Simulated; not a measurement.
The calculation used DFT PBE, scalar-relativistic, plane waves, PAW. Settings: cutoff 420 eV, Γ-centred meshes spaced at most about 0.3 Å⁻¹, and about 0.25 Å⁻¹ or finer for metals (2π included), Gaussian smearing. No spin polarisation.

Temperature and zero-point effects are left out.

**Question.** Order these relaxed structures of Ge₃Bi₂ by energy, lowest first, with the energy over the lowest of them.
A. Space group R-3m (No. 166), trigonal, a = 4.153 Å, c = 25.701 Å. Around Ge on a site of symmetry 3m lie 3 Ge at 2.64 Å and 3 Bi at 3.12 Å; Ge on a site of symmetry -3m is surrounded by 6 Bi at 2.96 Å; Bi has 6 Ge at 2.96–3.12 Å.
B. Space group P-4m2 (No. 115), tetragonal, a = 4.322 Å, c = 7.127 Å. Ge on a site of symmetry -4m2 has 4 Ge at 2.74 Å and 4 Bi at 3.25 Å; Ge on a site of symmetry 2mm has 2 Ge at 2.74 Å and 5 Bi at 3.03–3.15 Å; Bi is surrounded by 7 Ge at 3.03–3.25 Å.
C. Space group Cmmm (No. 65), orthorhombic, a = 6.959 Å, b = 11.994 Å, c = 3.203 Å. Ge on a site of symmetry mmm has 4 Ge at 2.71 Å, 2 Ge at 3.20 Å and 8 Bi at 3.82 Å; around Ge on a site of symmetry 2mm lie 3 Ge at 2.60–2.71 Å, 2 Bi at 3.03 Å and 2 Ge at 3.20 Å; around Bi lie 2 Ge at 3.03 Å, 2 Bi at 3.20 Å, 2 Bi at 3.48 Å and 4 Ge at 3.82 Å.

**Answer.** A (0 meV/atom), B (46 meV/atom), C (95 meV/atom). Forms: A anti-tetradymite type, R-3m; B P-4m2; C Cmmm. Counting Ge atoms around Bi (those within 1.25 times the shortest such distance or 1.15 times the sum of covalent radii): A has Bi 6; B has Bi 7; C has Bi 2. A holds Ge–Ge nets (shortest 2.64 Å); C holds Ge–Ge nets (shortest 2.60 Å) (bonds between like non-metal atoms; other contacts aren't counted). All come from invented guesses. Even the lowest of the cells shown lies +0.21 eV/atom against the elements.

These runs have no spin–orbit coupling, which can matter for Bi. Cells relaxed within their symmetry can be saddle points. Some types were kept out of the candidates beforehand, so the set may lack a known form.
